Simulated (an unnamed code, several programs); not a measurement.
An ordered 4-atom cell of La2AsN on the rocksalt lattice (P4/mmm), relaxed with PBE in the unnamed code (plane waves, PAW): it is tetragonal, P4/mmm (No. 123); a = 4.115 Å, c = 5.842 Å in the conventional setting, 24.73 Å³ an atom. N is surrounded by 6 La at 2.91–2.92 Å; La is surrounded by 4 As at 2.91 Å and 2 N at 2.92 Å; As is surrounded by 6 La at 2.91–2.92 Å; La is surrounded by 4 N at 2.91 Å and 2 As at 2.92 Å. The cell was then scaled with its shape and fractional coordinates held, which makes it stiffer than a relaxed compression. Spin-unpolarised throughout. Whether this structure exists isn't addressed.

| V (Å³/atom) | E (meV/atom) |
| --- | --- |
| 23.249 | 24.22 |
| 24.733 | 0.00 |
| 25.475 | 5.20 |
| 26.217 | 19.96 |

(1) Pass a cubic E = c₀ + c₁u + c₂u² + c₃u³, with u = V − 24.918 Å³, through these points.

(2) Where is the minimum, and what bulk modulus follows?

(3) Predict the energy and the pressure at the withheld volume, 23.991 Å³.

Results:

(1) c₀ = 0.32, c₁ = +3.548, c₂ = 9.694, c₃ = -0.6058 (meV and Å³).

(2) dE/du = 0 at u = -0.180, so V₀ = 24.74 Å³. B = V₀ d²E/dV² = 24.74 × (2c₂ + 6c₃u) = 24.74 × 20.043 = 496 meV/Å³, and 1 meV/Å³ is 0.16022 GPa: 79 GPa. A third-order Birch-Murnaghan fit to all five points gives 24.73 Å³ and 79 GPa.

(3) With u = -0.927: E ≈ 5.84 meV and P = −dE/dV ≈ +2.56 GPa. The run gives 5.70 meV and, from its stress, +2.53 GPa.

Cost: 5 of the runs behind this (PBE single point; inputs of 4 atoms) took 2.5 to 2.8 s of wall time each (median 2.6 s), on 2 threads of Arm Neoverse V2. Launch command: `dft run input.yaml --threads 2 --pin off --max-ram 2764MiB --backend cpu --events-out ev --progress --plain --runs-dir out`. The hosts were shared, and the unnamed code was a development build.
